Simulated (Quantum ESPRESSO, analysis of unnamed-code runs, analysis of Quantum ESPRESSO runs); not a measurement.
# Li on a Zn site in ZnO: charge-transition level, PBE (Quantum ESPRESSO), part 3 of 4

Subject: Li on a Zn site in ZnO. Wanted: its charge-transition level, in one set-up (PBE, GBRV 1.5 PBE, 32-site cell, measured lattice, k: the single point 1/4 1/4 1/4 then 2x2x2 shifted, started with the impurity moved along one bond, dielectric constants 3.7 and 8.5 (handbook)). The model is a cell of 32 host atoms with 1 Zn taken out and 1 Li put in. The level is the Fermi energy at which two charge states have equal formation energy, after a correction for the images of the charge. The measured lattice removes the functional's error in the volume.

Quantum ESPRESSO 7.5; PBE, GBRV 1.5 PBE, 32-site cell, measured lattice, k: the single point 1/4 1/4 1/4 then 2x2x2 shifted, started with the impurity moved along one bond, dielectric constants 3.7 and 8.5 (handbook).

So far: Starting point; Relaxation, charge 0; Single point, charge 0.

## (4) Relaxation, charge −1

Level of this step: Quantum ESPRESSO plane-wave DFT, PBE, GBRV 1.5 PBE potentials; relaxation of all atoms of a defect supercell (Quantum ESPRESSO).

pw.in reads:

```
&CONTROL
  calculation = 'relax'
  prefix = 'pwscf'
  outdir = './tmp'
  pseudo_dir = './pseudo'
  tprnfor = .true.
  disk_io = 'low'
  nstep = 70
  forc_conv_thr = 0.00078
  etot_conv_thr = 0.0001
/
&SYSTEM
  ibrav = 0
  nat = 32
  ntyp = 3
  ecutwfc = 45
  ecutrho = 360
  nbnd = 204
  occupations = 'smearing'
  smearing = 'fd'
  degauss = 0.00073499
  tot_charge = -1
  nosym = .true.
/
&ELECTRONS
  conv_thr = 3d-08
  electron_maxstep = 100
  mixing_beta = 0.5
/
&IONS
  ion_dynamics = 'bfgs'
/
ATOMIC_SPECIES
Zn    65.3800 zn_pbe_v1.uspp.F.UPF
O     15.9990 o_pbe_v1.2.uspp.F.UPF
Li     6.9400 li_pbe_v1.4.uspp.F.UPF
CELL_PARAMETERS angstrom
   6.4986160000    0.0000000000    0.0000000000
  -3.2493080000    5.6279666000    0.0000000000
   0.0000000000    0.0000000000   10.4114180000
ATOMIC_POSITIONS crystal
Zn     0.1654969297    0.3332698466    0.2477052242
Zn     0.3324749894    0.1658322447   -0.0023571379
[... 1 atom line left out ...]
O      0.1669298320    0.3306105505    0.4393112821
Zn     0.1691029086    0.3366890723    0.7499087166
[... 3 atom lines left out ...]
Zn     0.1636362794    0.8325233251    0.2503913847
[... 2 atom lines left out ...]
O      0.1686059004    0.8333083811    0.4415005051
Zn     0.1666355906    0.8302599801    0.7492730253
Li     0.3357002153    0.6655924793    0.4757372468
O      0.3358020466    0.6700298383    0.7088459492
[... 6 atom lines left out ...]
Zn     0.8305133447    0.1648554843    0.4983479061
[... 2 atom lines left out ...]
Zn     0.6652233563    0.8349933021    0.2485561451
[... 2 atom lines left out ...]
O      0.6682541469    0.8319114179    0.4410356438
Zn     0.6668852968    0.8349308444    0.7511669980
[... 2 atom lines left out ...]
O      0.6695248453    0.8330845974    0.9395610975
K_POINTS crystal
1
0.25 0.25 0.25 1.0
```

Command:

```bash
$ OMP_NUM_THREADS=1 mpirun -n 4 pw.x -in pw.in > pw.out
```

What it wrote:

```text
[banner, memory and clock lines left out]
          URL

     one sub-group per band group will be used

     bravais-lattice index     =            0
     lattice parameter (alat)  =      12.2806  a.u.
     unit-cell volume          =    2569.6790 (a.u.)^3
     number of atoms/cell      =           32
     number of atomic types    =            3
     number of electrons       =       400.00
     number of Kohn-Sham states=          204
     kinetic-energy cutoff     =      45.0000  Ry
     charge density cutoff     =     360.0000  Ry
     scf convergence threshold =      3.0E-08
     mixing beta               =       0.5000
     number of iterations used =            8  plain     mixing
     energy convergence thresh.=      1.0E-04
     force convergence thresh. =      7.8E-04
     Exchange-correlation=  SLA  PW   PBX  PBC
                           (   1   4   3   4   0   0   0)
     nstep                     =           70

     celldm(1)=  12.280604  celldm(2)=   0.000000  celldm(3)=   0.000000
     celldm(4)=   0.000000  celldm(5)=   0.000000  celldm(6)=   0.000000

     crystal axes: (cart. coord. in units of alat)
               a(1) = (   1.000000   0.000000   0.000000 )
               a(2) = (  -0.500000   0.866025   0.000000 )
               a(3) = (   0.000000   0.000000   1.602098 )

     reciprocal axes: (cart. coord. in units 2 pi/alat)
               b(1) = (  1.000000  0.577350 -0.000000 )
               b(2) = (  0.000000  1.154701  0.000000 )
               b(3) = (  0.000000 -0.000000  0.624182 )

     PseudoPot. # 1 for Zn read from file:
     zn_pbe_v1.uspp.F.UPF
     Pseudo is Ultrasoft, Zval = 20.0
     Generated by new atomic code, or converted to UPF format
     Using radial grid of  943 points,  6 beta functions with:
                l(1) =   0
                l(2) =   0
                l(3) =   1
                l(4) =   1
                l(5) =   2
                l(6) =   2
     Q(r) pseudized with  8 coefficients,  rinner =    1.100   1.100   1.100
                                                       1.100   1.100

     PseudoPot. # 2 for O  read from file:
     o_pbe_v1.2.uspp.F.UPF
     Pseudo is Ultrasoft + core correction, Zval =  6.0
     Generated by new atomic code, or converted to UPF format
     Using radial grid of  737 points,  5 beta functions with:
                l(1) =   0
                l(2) =   0
                l(3) =   1
                l(4) =   1
                l(5) =   2
     Q(r) pseudized with  8 coefficients,  rinner =    0.900   0.900   0.900
                                                       0.900   0.900

     PseudoPot. # 3 for Li read from file:
     li_pbe_v1.4.uspp.F.UPF
     Pseudo is Ultrasoft, Zval =  3.0
     Generated by new atomic code, or converted to UPF format
     Using radial grid of  751 points,  5 beta functions with:
                l(1) =   0
                l(2) =   0
                l(3) =   0
                l(4) =   1
                l(5) =   1
     Q(r) pseudized with 10 coefficients,  rinner =    1.150   1.150   1.150

     atomic species   valence    mass     pseudopotential
     Zn               20.00    65.38000     Zn( 1.00)
     O                 6.00    15.99900     O ( 1.00)
     Li                3.00     6.94000     Li( 1.00)

     No symmetry found

   Cartesian axes

     site n.     atom                  positions (alat units)
         1        Zn     tau(   1) = (  -0.0011380   0.2886202   0.3968480  )
         2        Zn     tau(   2) = (   0.2495589   0.1436149  -0.0037764  )
         3        O      tau(   3) = (   0.2502156   0.1452215   0.3073631  )
         4        O      tau(   4) = (   0.0016246   0.2863171   0.7038196  )
         5        Zn     tau(   5) = (   0.0007584   0.2915813   1.2014271  )
         6        Zn     tau(   6) = (   0.2481652   0.1439752   0.7977872  )
         7        O      tau(   7) = (   0.2471542   0.1446596   1.1043455  )
         8        O      tau(   8) = (   0.0008387   0.2914965   1.5050976  )
         9        Zn     tau(   9) = (  -0.2526254   0.7209864   0.4011515  )
        10        Zn     tau(  10) = (   0.0004519   0.5778242  -0.0038246  )
        11        O      tau(  11) = (   0.0009567   0.5770548   0.3015129  )
        12        O      tau(  12) = (  -0.2480483   0.7216662   0.7073270  )
        13        Zn     tau(  13) = (  -0.2484944   0.7190262   1.2004086  )
        14        Li     tau(  14) = (   0.0029040   0.5764200   0.7621776  )
        15        O      tau(  15) = (   0.0007871   0.5802629   1.1356405  )
        16        O      tau(  16) = (  -0.2491321   0.7187713   1.5055362  )
        17        Zn     tau(  17) = (   0.5010586   0.2911255   0.4012388  )
        18        Zn     tau(  18) = (   0.7525378   0.1452605  -0.0022937  )
        19        O      tau(  19) = (   0.7503427   0.1440955   0.3074719  )
        20        O      tau(  20) = (   0.4999532   0.2862068   0.7067851  )
        21        Zn     tau(  21) = (   0.5020961   0.2900659   1.1989828  )
        22        Zn     tau(  22) = (   0.7480856   0.1427690   0.7984021  )
        23        O      tau(  23) = (   0.7519845   0.1445191   1.1031266  )
        24        O      tau(  24) = (   0.5016364   0.2908251   1.5074699  )
        25        Zn     tau(  25) = (   0.2477267   0.7231254   0.3982112  )
        26        Zn     tau(  26) = (   0.4979840   0.5754673  -0.0021818  )
        27        O      tau(  27) = (   0.4977124   0.5792777   0.3036999  )
        28        O      tau(  28) = (   0.2522984   0.7204564   0.7065822  )
        29        Zn     tau(  29) = (   0.2494199   0.7230713   1.2034429  )
        30        Zn     tau(  30) = (   0.4984380   0.5792457   0.7983769  )
        31        O      tau(  31) = (   0.4971652   0.5762069   1.1058302  )
        32        O      tau(  32) = (   0.2529825   0.7214724   1.5052687  )

     number of k points=     1  Fermi-Dirac smearing, width (Ry)=  0.0007
                       cart. coord. in units 2pi/alat
        k(    1) = (   0.2500000   0.4330127   0.1560454), wk =   2.0000000

     Dense  grid:   296087 G-vectors     FFT dimensions: (  75,  75, 120)

     Smooth grid:   104767 G-vectors     FFT dimensions: (  54,  54,  90)

     Check: negative core charge=   -0.000002

     Initial potential from superposition of free atoms

     starting charge     398.5471, renormalised to     400.0000
     Starting wfcs are  264 randomized atomic wfcs

     Self-consistent Calculation

     iteration #  1     ecut=    45.00 Ry     beta= 0.50
     Davidson diagonalization with overlap
[...]
atom    4 type  2   force =     0.00033052   -0.00004529   -0.00055372
     atom    5 type  1   force =     0.00012192    0.00030362    0.00007369
     atom    6 type  1   force =     0.00035075    0.00023021   -0.00029853
     atom    7 type  2   force =    -0.00015423    0.00011687   -0.00003856
     atom    8 type  2   force =     0.00020770   -0.00009092    0.00013877
     atom    9 type  1   force =    -0.00005673   -0.00000747    0.00031242
     atom   10 type  1   force =    -0.00020311   -0.00004829    0.00035539
     atom   11 type  2   force =    -0.00013592    0.00002887   -0.00069283
     atom   12 type  2   force =     0.00026581   -0.00002742   -0.00056396
     atom   13 type  1   force =     0.00008424    0.00011913    0.00031842
     atom   14 type  3   force =    -0.00035930    0.00005022   -0.00014719
     atom   15 type  2   force =    -0.00036704   -0.00004864   -0.00012382
     atom   16 type  2   force =     0.00019017    0.00000867    0.00018453
[...]
Total force =     0.002873     Total SCF correction =     0.000088
     Energy error            =      2.3E-05 Ry
     Gradient error          =      1.2E-03 Ry/Bohr

     number of scf cycles    =  17
     number of bfgs steps    =  16

     energy             old  =   -7455.0557717936 Ry
     energy             new  =   -7455.0557943017 Ry

     CASE: energy            _new < energy            _old

     new trust radius        =       0.0049500690 bohr
     new conv_thr            =       0.0000000003 Ry

ATOMIC_POSITIONS (crystal)
Zn               0.1671471161        0.3387613886        0.2557817870
Zn               0.3341882385        0.1645994025       -0.0013767273
O                0.3316771839        0.1674556125        0.1895861429
O                0.1726277564        0.3385310819        0.4425482683
Zn               0.1683860927        0.3404619767        0.7435388497
Zn               0.3306350216        0.1631803216        0.4962759510
O                0.3330772200        0.1678210611        0.6906838423
O                0.1680340787        0.3321810019        0.9383410371
Zn               0.1660747953        0.8340836329        0.2553045548
Zn               0.3355934120        0.6653293708       -0.0030152714
O                0.3323299471        0.6682346034        0.1874733157
O                0.1691005172        0.8306014716        0.4424444778
Zn               0.1676452332        0.8325459330        0.7439149884
Li               0.3327101607        0.6677484311        0.5020992650
O                0.3326308048        0.6682781552        0.6894567868
O                0.1675743886        0.8327878422        0.9385494819
[...]
NEW-OLD atomic charge density approx. for the potential

     Check: negative core charge=   -0.000002

     Self-consistent Calculation

     iteration #  1     ecut=    45.00 Ry     beta= 0.50
     Davidson diagonalization with overlap
     ethr =  1.00E-06,  avg # of iterations =  3.0

     Threshold (ethr) on eigenvalues was too large:
     Diagonalizing with lowered threshold

     Davidson diagonalization with overlap
     ethr =  1.49E-09,  avg # of iterations =  5.0

     total energy              =   -7455.05580717 Ry
     estimated scf accuracy    <       0.00000804 Ry

     iteration #  2     ecut=    45.00 Ry     beta= 0.50
     Davidson diagonalization with overlap
     ethr =  2.01E-09,  avg # of iterations =  2.0

     total energy              =   -7455.05580795 Ry
     estimated scf accuracy    <       0.00000127 Ry

     iteration #  3     ecut=    45.00 Ry     beta= 0.50
     Davidson diagonalization with overlap
     ethr =  3.17E-10,  avg # of iterations =  3.0

     total energy              =   -7455.05580819 Ry
     estimated scf accuracy    <       0.00000046 Ry

     iteration #  4     ecut=    45.00 Ry     beta= 0.50
     Davidson diagonalization with overlap
     ethr =  1.15E-10,  avg # of iterations =  3.0

     total energy              =   -7455.05580827 Ry
     estimated scf accuracy    <       0.00000002 Ry

     iteration #  5     ecut=    45.00 Ry     beta= 0.50
     Davidson diagonalization with overlap
     ethr =  5.95E-12,  avg # of iterations =  3.0

     total energy              =   -7455.05580827 Ry
     estimated scf accuracy    <          6.3E-09 Ry

     iteration #  6     ecut=    45.00 Ry     beta= 0.50
     Davidson diagonalization with overlap
     ethr =  1.58E-12,  avg # of iterations =  2.0

     total energy              =   -7455.05580827 Ry
     estimated scf accuracy    <          5.2E-10 Ry

     iteration #  7     ecut=    45.00 Ry     beta= 0.50
     Davidson diagonalization with overlap
     ethr =  1.30E-13,  avg # of iterations =  3.0

     End of self-consistent calculation

          k = 0.2500 0.4330 0.1560 ( 13103 PWs)   bands (ev):

  -115.3317-115.3298-115.3286-115.2941-115.2914-115.2516-115.1701-115.1630
  -115.1613-115.1144-115.1140-115.1132-114.9690-114.9330-114.9318 -69.5336
[...]
3.8535   3.8608   3.8864   3.8968   3.9157   3.9270   3.9664   3.9810
     4.0070   4.0340   4.0714   4.0816   4.1153   4.1252   4.1622   4.2011
     4.4731   4.4941   4.5198   4.5882   4.5974   4.6478   4.7862   4.9437
     5.0787   5.2104   5.3042   5.3371   5.3989   5.4468   5.5146   5.6869
     5.8586   5.9885   6.0555   6.1475   6.1941   6.2241   6.2370   6.3605
     6.4101   6.4612   6.5492   6.6257   6.6554   6.7063   6.7620   6.8877
     6.9708   7.0529   7.0698   7.1521   7.1965   7.2647   7.3315   7.3841
     7.4627   7.5057   7.5361   7.5837   7.6002   7.6598   7.8831   7.9530
    11.3764  12.2995  12.6920  12.7937

     the Fermi energy is     8.8835 ev

!    total energy              =   -7455.05580827 Ry
     estimated scf accuracy    <          4.6E-11 Ry
     smearing contrib. (-TS)   =       0.00000000 Ry
     internal energy E=F+TS    =   -7455.05580827 Ry

     The total energy is F=E-TS. E is the sum of the following terms:
     one-electron contribution =   -6227.07618062 Ry
     hartree contribution      =    3275.35841086 Ry
     xc contribution           =    -755.79249825 Ry
     ewald contribution        =   -3747.54554027 Ry

     convergence has been achieved in   7 iterations

     Forces acting on atoms (cartesian axes, Ry/au):

[...]
atom   25 type  1   force =    -0.00030873   -0.00028504    0.00037145
     atom   26 type  1   force =     0.00014440    0.00040652    0.00058925
     atom   27 type  2   force =    -0.00006287   -0.00000373   -0.00000759
     atom   28 type  2   force =     0.00035565    0.00008225   -0.00060767
     atom   29 type  1   force =    -0.00035610   -0.00012825    0.00014971
     atom   30 type  1   force =     0.00028960   -0.00008323   -0.00018235
     atom   31 type  2   force =     0.00000948    0.00027868   -0.00003387
     atom   32 type  2   force =     0.00008918   -0.00006214    0.00008423

     Total force =     0.002420     Total SCF correction =     0.000055
     Energy error            =      1.4E-05 Ry
     Gradient error          =      7.5E-04 Ry/Bohr

     bfgs converged in  18 scf cycles and  17 bfgs steps
     (criteria: energy <  1.0E-04 Ry, force <  7.8E-04 Ry/Bohr)

     End of BFGS Geometry Optimization

     Final energy             =   -7455.0558082717 Ry

     File ./tmp/pwscf.bfgs deleted, as requested
Begin final coordinates

ATOMIC_POSITIONS (crystal)
[...]
Zn               0.6618305263        0.8335100010        0.2556865769
Zn               0.8356929742        0.6662394788       -0.0014071387
O                0.8326908139        0.6684668978        0.1895660079
O                0.6614439089        0.8274151893        0.4424677574
Zn               0.6604065364        0.8325363973        0.7435919525
Zn               0.8362308141        0.6689018208        0.4962333574
O                0.8325210493        0.6673214728        0.6906504989
O                0.6688846539        0.8331938893        0.9383433211
End final coordinates
```

The steps of the relaxation:

```tsv
step	energy less that of the first step (eV)
0	0.0000
1	-0.1559
2	-0.2375
3	-0.2840
4	-0.3208
5	-0.3569
6	-0.3983
7	-0.4198
8	-0.4329
9	-0.4360
10	-0.4384
11	-0.4400
12	-0.4407
13	-0.4416
14	-0.4423
15	-0.4426
16	-0.4429
17	-0.4431
```

The atoms that moved most (Å):

```tsv
atom	dx	dy	dz	length
Li14	-0.026	0.012	0.274	0.276
O15	-0.015	-0.010	-0.202	0.203
Zn1	-0.007	0.031	0.084	0.090
Zn29	-0.034	-0.013	-0.079	0.087
Zn25	-0.017	-0.008	0.074	0.077
Zn5	-0.017	0.021	-0.066	0.072
Zn22	0.063	-0.019	-0.024	0.070
Zn13	-0.001	0.013	-0.056	0.057
```

The relaxed structure:

```
CELL_PARAMETERS angstrom
6.49862 0.00000 0.00000
-3.24931 5.62797 0.00000
0.00000 0.00000 10.41142
ATOMIC_POSITIONS crystal
Zn 0.16715 0.33876 0.25578
Zn 0.33419 0.16460 0.99862
O 0.33168 0.16746 0.18959
O 0.17263 0.33853 0.44255
Zn 0.16839 0.34046 0.74354
Zn 0.33064 0.16318 0.49628
O 0.33308 0.16782 0.69068
O 0.16803 0.33218 0.93834
Zn 0.16607 0.83408 0.25530
Zn 0.33559 0.66533 0.99698
O 0.33233 0.66823 0.18747
O 0.16910 0.83060 0.44244
Zn 0.16765 0.83255 0.74391
Li 0.33271 0.66775 0.50210
O 0.33263 0.66828 0.68946
O 0.16757 0.83279 0.93855
Zn 0.66516 0.33488 0.25054
Zn 0.83650 0.16487 0.99882
O 0.83334 0.16735 0.18978
O 0.66830 0.33137 0.44112
Zn 0.66574 0.33472 0.74666
Zn 0.83842 0.16141 0.49609
O 0.83322 0.16771 0.69043
O 0.66806 0.33245 0.93968
Zn 0.66183 0.83351 0.25569
Zn 0.83569 0.66624 0.99859
O 0.83269 0.66847 0.18957
O 0.66144 0.82742 0.44247
Zn 0.66041 0.83254 0.74359
Zn 0.83623 0.66890 0.49623
O 0.83252 0.66732 0.69065
O 0.66888 0.83319 0.93834
```

Neighbours of Li14 at the end:

```tsv
atom	distance (Å)
O12	1.939
O15	1.951
O28	1.952
O4	1.954
Zn5	3.116
Zn29	3.118
Zn13	3.128
Zn1	3.163
Zn25	3.164
Zn9	3.180
```

From the first step to the last the energy fell by 0.443 eV, and the largest move was 0.28 Å (Li14).

[end of part 3 of 4]

[Logs are printed without paths, hosts, clocks, repeated set-up lines and the standing remarks that a program may print on its own settings, such as how far it seeks lower states.]

[Hosts, paths, dates, database ids (printed as entryN), source tags and the programs' standing remarks are cut or masked in the printed files.]

[For some hosts the program warned that the k-mesh of the response run may be too coarse for force constants and the static dielectric constant; such warnings are not shown here.]
